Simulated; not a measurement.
This Ge4S structure is the end of a relaxation. The cell was found from a proposed guess, not taken from experiment.

Computed with DFT PBE, scalar-relativistic, plane waves, PAW. Cutoff 420 eV, Γ-centred mesh, Gaussian smearing, no spin polarisation.

```xyz
10
Lattice="3.8496 0.0000 0.0000 0.0000 4.1068 0.0000 0.0000 0.0000 16.0722" Properties=species:S:1:pos:R:3 pbc="T T T"
Ge    0.9624    0.0000   10.9789
Ge    0.9624    2.0534   12.3935
Ge    2.8872    0.0000   15.3219
Ge    2.8872    2.0534   13.8922
Ge    0.9624    0.0000    0.7503
Ge    0.9624    2.0534    2.1800
Ge    2.8872    0.0000    5.0933
Ge    2.8872    2.0534    3.6787
S     2.8872    0.0000    9.6464
S     0.9624    0.0000    6.4258
```

The zero of energy is the elements' standard structures at the same level; no fitted shifts are applied.

(1) Find its symmetry and describe it.

(2) How far does it lie from the elements in energy?

(3) Is it a metal?

Results:

(1) Pmma (No. 51). Conventional cell: a = 3.850 Å, b = 4.107 Å, c = 16.072 Å. Ge on its first site is surrounded by 2 S at 2.34 Å and 2 Ge at 2.49 Å; Ge on its second site has 4 Ge at 2.44–2.49 Å; around Ge on its third site lie 4 Ge at 2.44–2.50 Å; S is surrounded by 2 Ge at 2.34 Å; 1 more site not described.

(2) −0.03 eV/atom. A negative formation energy is needed for stability but isn't enough: competing phases decide.

(3) Yes, bands cross the Fermi level on the 8×8×2 mesh, though with few states there, as in a semimetal.

The last run used an 8×8×2 mesh (in the run's order of axes) for its 10-atom cell and Gaussian smearing of 0.10 eV. For metals, differences of a few meV/atom aren't resolved. Weakly bound directions are ill-defined at this level, which has no dispersion term. The reference form of S is held partly by dispersion forces, which this level lacks. A later test with randomly moved atoms came back to the same energy, though modes that don't fit the test's cell weren't probed.

Of two of the runs behind this (PBE cell relaxation; inputs of 10 atoms), the shorter took 65 s of wall time and the longer 3.5 min, on one thread of Intel Xeon 6975P-C (Granite Rapids). Launch command: `dft run input.yaml --threads 1 --pin off --max-ram 2560MiB --backend cpu --events-out ev --progress --plain --runs-dir out`. The hosts were shared with other jobs. The program was a development build.
